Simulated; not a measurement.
**Co3N: from a trial structure to a relaxed crystal**

These are results of an electronic-structure code, DFT PBE, scalar-relativistic, plane waves, PAW, not measurements. Cutoff 420 eV, Γ-centred k mesh, Gaussian smearing, collinear spin, first started from parallel moments.

The start puts Co3N on the anti-BiF3 (D0_3) structure type (Fm-3m, No. 225), with N in place of Bi, Co in place of F, at a guessed volume.

```
Co N
1.0
     0.00000    2.73369    2.73369
     2.73369    0.00000    2.73369
     2.73369    2.73369    0.00000
Co N
3 1
Direct
  0.50000 0.50000 0.50000
  0.25000 0.25000 0.25000
  0.75000 0.75000 0.75000
  0.00000 0.00000 0.00000
```

Cell and atoms relax at zero pressure; the relaxation can't lower the symmetry of the start.

Formation energies are uncorrected and refer to the elements' standard structures at the same level (N₂ as a molecule).

**Question.** Describe the relaxed structure.

**Answer.** It keeps Fm-3m (No. 225). The result has the BiF3 (D0_3) structure. Conventional cell: a = 5.429 Å. Co on Wyckoff site b (1 atom of the primitive cell) has 8 Co at 2.35 Å and 6 N at 2.71 Å; around Co on Wyckoff site c (2 atoms of the primitive cell) lie 4 Co at 2.35 Å, 4 N at 2.35 Å and 6 Co at 2.71 Å; N is coordinated by 8 Co at 2.35 Å and 6 Co at 2.71 Å.

```xyz
4
Lattice="0.0000 2.7147 2.7147 2.7147 0.0000 2.7147 2.7147 2.7147 0.0000" Properties=species:S:1:pos:R:3 pbc="T T T"
Co    2.7147    2.7147    2.7147
Co    1.3574    1.3574    1.3574
Co    4.0721    4.0721    4.0721
N     0.0000    0.0000    0.0000
```

**Question.** What are its volume, energy, gap and moment?

**Answer.** The volume per atom is 10.00 Å³, the density is 7.92 g/cm³ and the energy over the elements is 0.97 eV/atom. The gap on the 14×14×14 mesh is 0 eV (a metal). The net moment per atom is 1.32 μB and the largest site moment is 1.74 μB.

The final run used a 14×14×14 mesh on its 4-atom cell and 0.10 eV smearing. For metals, differences of a few meV/atom aren't resolved. A structure relaxed within its symmetry needn't be a true minimum. The steps took roughly 2.3 core-minutes in all.